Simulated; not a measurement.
# Structure optimisation: ruthenium, omega (AlB2-type)

Method: DFT, PBE, plane waves (420 eV) with PAW, scalar-relativistic.

k-point mesh 9×9×12, Fermi-Dirac smearing 0.05 eV, starting moments 1.00 ×3 μB. Cell and atoms relax.

Starting structure:

```yaml
crystal:
  lattice:
    - [4.24692, 0.00000, 0.00000]
    - [-2.12346, 3.67794, 0.00000]
    - [0.00000, 0.00000, 2.60336]
  atoms:
    - { symbol: Ru, position: [0.00000, 0.00000, 0.00000] }
    - { symbol: Ru, position: [0.33333, 0.66667, 0.50000] }
    - { symbol: Ru, position: [0.66667, 0.33333, 0.50000] }
```

Q: The pressure at the start is 12.5 GPa. By how much does the volume change?

A: From 13.55 to 14.11 Å³ per atom, 4.1 %. The final cell has a = 4.269 Å, c = 2.682 Å (c/a = 0.628).

Q: How much energy does the relaxation gain?

A: 27.8 meV per atom.

Q: Which magnetic state does it end in?

A: non-magnetic.

A run of the PBE relaxation behind this (3 atoms in its input) took 46 s (wall time) on 2 threads of Arm Neoverse V1, with a peak memory of 0.41 GiB. The host was shared, and the program was a development build.
